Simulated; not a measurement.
Lattice vibrations of RbCl at Γ at -0.4 GPa

The calculation used DFT LDA, scalar-relativistic, plane waves, PAW. Settings: 420 eV plane-wave cutoff, Γ-centred 6×6×6 mesh, fixed occupations. No spin polarisation. Phonons by linear response, acoustic sum rule imposed.

The cell is fixed (symmetry leaves no force on the atoms) and stands under -0.4 GPa:
```
Rb Cl
1.0
     0.00000    3.59020    3.59020
     3.59020    0.00000    3.59020
     3.59020    3.59020    0.00000
Rb Cl
1 1
Direct
  0.00000 0.00000 0.00000
  0.25000 0.25000 0.25000
```

The cell is the ideal cubic zincblende prototype; this isn't the usual structure of the compound.

(1) Give the high-frequency dielectric tensor ε∞.

(2) Give the Born effective charges.

(3) How large is the static dielectric tensor with the ions free to move, and what share of it is ionic?

Answers

(1)
```
2.02 0.00 0.00
0.00 2.02 0.00
0.00 0.00 2.02
```

(2)
| atom | Z*xx | Z*yy | Z*zz | mean |
| --- | --- | --- | --- | --- |
| Rb (atom 1) | 1.06 | 1.06 | 1.06 | 1.06 |
| Cl (atom 2) | -1.06 | -1.06 | -1.06 | -1.06 |

(3)
```
3.4 0.0 0.0
0.0 3.4 0.0
0.0 0.0 3.4
```
The ions give 40 % of its trace.

Cost: 1 run of about 3.4 core-minutes, on Intel Xeon Processor @ 2.50GHz (Skylake/Cascade Lake) (shared hosts).